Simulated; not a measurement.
## Screening candidate structures of MgZn3Se3S

Computed with an electronic-structure code, DFT PBE, scalar-relativistic, plane waves, PAW. The screen uses 420 eV, coarse Γ-centred meshes (up to 0.6 Å⁻¹ on the start cell), Gaussian smearing of 0.15 eV, tolerances of 0.08 eV/Å and 0.8 GPa and 16 steps at most, with the symmetry of each start kept. No spin polarisation. Energies are free energies per atom, good to about 0.1 eV/atom between metallic cells, end volumes are rough, and groups of ends are read at 0.1 Å.

The candidates are structure types from databases with the species swapped, cells proposed by chemical analogy and random cells on Wyckoff sites, with guessed sizes.

```
 #                     made from                                      sites  V start (Å³/atom)
 1  proposed by analogy (Pmn2_1)          Mg 2a; Zn 4b, 2a; Se 2a, 4b; S 2a               22.0
 2           random sites (P4mm)          Mg 1b; Zn 2c, 1b; Se 1a, 2c; S 1a               24.7
 3        Li3CuOF3 cell (P4/mmm)          Mg 1c; Zn 2h, 1b; Se 2g, 1d; S 1a               17.1
 4    proposed by analogy (Pmm2)  Mg 1a; Zn 1d, 1d, 1a; Se 1c, 1b, 1b; S 1c               22.0
 5           random sites (P6mm)                  Mg 1a; Zn 3c; Se 3c; S 1a               22.3
 6          random sites (P-6m2)              Mg 1b; Zn 1c, 2g; Se 3k; S 1a               25.2
 7          random sites (Pm-3m)                  Mg 1b; Zn 3c; Se 3d; S 1a               22.4
 8          Cu3TeS3Cl cell (R3m)                  Mg 3a; Zn 9b; Se 9b; S 3a               20.0
 9  proposed by analogy (Pmn2_1)          Mg 2a; Zn 4b, 2a; Se 2a, 4b; S 2a               22.0
10          random sites (Pm-3m)                  Mg 1a; Zn 3c; Se 3d; S 1b               21.2
11    proposed by analogy (P3m1)  Mg 1a; Zn 1a, 1c, 1c; Se 1c, 1a, 1a; S 1c               22.0
12           random sites (R-3m)                  Mg 3b; Zn 9e; Se 9d; S 3a               25.3
13     proposed by analogy (R3m)                  Mg 3a; Zn 9b; Se 9b; S 3a               22.0
14          random sites (P-6m2)              Mg 1b; Zn 2h, 1f; Se 3j; S 1d               25.9
15          random sites (P-6m2)      Mg 1a; Zn 2h, 1c; Se 1b, 1d, 1e; S 1f               24.7
16         random sites (P4/mmm)          Mg 1b; Zn 2f, 1d; Se 1a, 2h; S 1c               25.9
17        Li3CuOF3 cell (P4/mmm)          Mg 1c; Zn 2g, 1d; Se 2h, 1b; S 1a               17.1
18          random sites (P-6m2)              Mg 1e; Zn 2g, 1c; Se 3j; S 1d               25.7
19        Li3CuOF3 cell (P4/mmm)          Mg 1a; Zn 2h, 1b; Se 2g, 1d; S 1c               17.1
20           random sites (R-3m)                  Mg 3a; Zn 9e; Se 9d; S 3b               20.3
21           random sites (P4mm)          Mg 1b; Zn 1a, 2c; Se 2c, 1b; S 1a               22.1
22         random sites (P4/mmm)          Mg 1c; Zn 2e, 1b; Se 2f, 1a; S 1d               23.8
23           random sites (P4mm)      Mg 1a; Zn 1b, 1a, 1b; Se 2c, 1b; S 1b               25.9
```

Task: Which candidates end lowest after the short relaxation, and how do the others rank?

Result: The lowest end has space group P3m1 (No. 156) and 23.5 Å³/atom; only candidate 11 reaches it. The lowest start before relaxing, candidate 11, is that one. 4 other ends lie within 0.1 eV/atom of it, so the top isn't resolved yet.

| # | E start (eV/atom) | E end (eV/atom) | end group | V end (Å³/atom) | finished | same end as |
| --- | --- | --- | --- | --- | --- | --- |
| 11 | 0.03 | 0.00 | P3m1 | 23.5 | yes | - |
| 1 | 0.06 | 0.01 | Pmn2_1 | 23.5 | yes | - |
| 9 | 0.06 | 0.01 | Pmn2_1 | 23.5 | yes | - |
| 13 | 0.07 | 0.03 | R3m | 23.5 | yes | - |
| 8 | 0.51 | 0.03 | R3m | 23.6 | yes | 13 |
| 4 | 0.07 | 0.03 | Pmm2 | 23.5 | yes | - |
| 19 | 0.51 | 0.28 | P4/mmm | 19.3 | yes | - |
| 17 | 0.51 | 0.28 | P4/mmm | 19.4 | yes | 19 |
| 10 | 0.31 | 0.28 | Pm-3m | 19.4 | yes | - |
| 20 | 0.58 | 0.28 | Pm-3m | 19.3 | yes | 10 |
| 22 | 0.61 | 0.40 | P4/mmm | 20.3 | yes | - |
| 3 | 0.76 | 0.46 | P4/mmm | 25.8 | yes | - |
| 2 | 1.31 | 0.62 | P4mm | 19.4 | yes | - |
| 21 | 1.32 | 0.74 | P4mm | 23.4 | yes | - |
| 7 | 0.80 | 0.74 | Pm-3m | 19.9 | yes | - |
| 23 | 2.10 | 0.89 | P4mm | 25.9 | yes | - |
| 12 | 1.25 | 0.91 | R-3m | 20.2 | yes | - |
| 16 | 1.50 | 0.96 | P4/mmm | 35.5 | yes | - |
| 14 | 1.73 | 1.01 | P-6m2 | 30.5 | yes | - |
| 5 | 2.31 | 1.05 | P6mm | 19.9 | stopped early | - |
| 15 | 2.06 | 1.12 | P-6m2 | 25.0 | yes | - |
| 18 | 2.30 | 1.18 | P-6m2 | 36.7 | yes | - |
| 6 | 4.27 | 1.33 | P-6m2 | 50.2 | yes | - |

Energies count from the lowest end; groups are read at 0.1 Å. Cells stopped early, at the step cap or the time limit, are upper bounds. Ends are matched loosely, so a merged end can be a slightly distorted copy, and ends listed apart can be strained forms of one structure.

The runs shown took about 25 CPU minutes on Intel(R) Xeon(R) Processor @ 2.70GHz, a shared host. Some structure types and database cells were kept out of the candidates from the start, so a known form may be missing.
